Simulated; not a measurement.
## All-electron card of TiSe$_{2}$

```yaml
crystal:
  lattice:
    - [0.00000, 3.17119, 3.17119]
    - [3.17119, 0.00000, 3.17119]
    - [3.17119, 3.17119, 0.00000]
  atoms:
    - { symbol: Ti, position: [0.00000, 0.00000, 0.00000] }
    - { symbol: Se, position: [0.25000, 0.25000, 0.25000] }
    - { symbol: Se, position: [0.75000, 0.75000, 0.75000] }
```

Atom numbers follow the list: Ti1, Se2, Se3.

The structure comes from a relaxation in the same program, started in the fluorite type, and has space group Fm-3m. Whether it is a known phase or the ground state wasn't checked.

Levels of theory: DFT, PBE, all-electron LAPW, scalar-relativistic; DFT, PBE, PAW with the program's default frozen-core files, scalar-relativistic.

For LAPW: a Γ-centred 11×11×11 k mesh, Fermi–Dirac smearing of 0.03 eV, basis error target 1 meV/atom, no spin polarisation. PAW takes a cutoff of 420 eV at this cell. The runs share mesh, smearing and spin set-up. Values come from LAPW unless marked.

- Band gap: none at this level of theory (metallic, semimetallic, or a small gap that the functional closes)
- Density of states at the Fermi level (0.2 eV bin): 5.32 states/eV per cell
- Löwdin charges (with 0.14 e of the cell spilling out of the atomic basis, so their sizes and signs hang on that basis): Ti1 0.80, Se2 -0.33 e
- Bader charges (from the PAW run): Ti1 +1.56, Se2 -0.78 e
- Volume per atom: 143.5 bohr³
- Pressure at this cell: 0.00 GPa

Run times: of two timed runs behind this (inputs of 3 atoms), the shorter took 20 s of wall time and the longer 33 s, on one thread of Arm Neoverse V2. Launch command: `dft run input.yaml --threads 1 --pin off --max-ram 3072MiB --backend cpu --events-out ev --progress --plain --runs-dir out`. The hosts were shared, so the times are rough. The program was a development build.
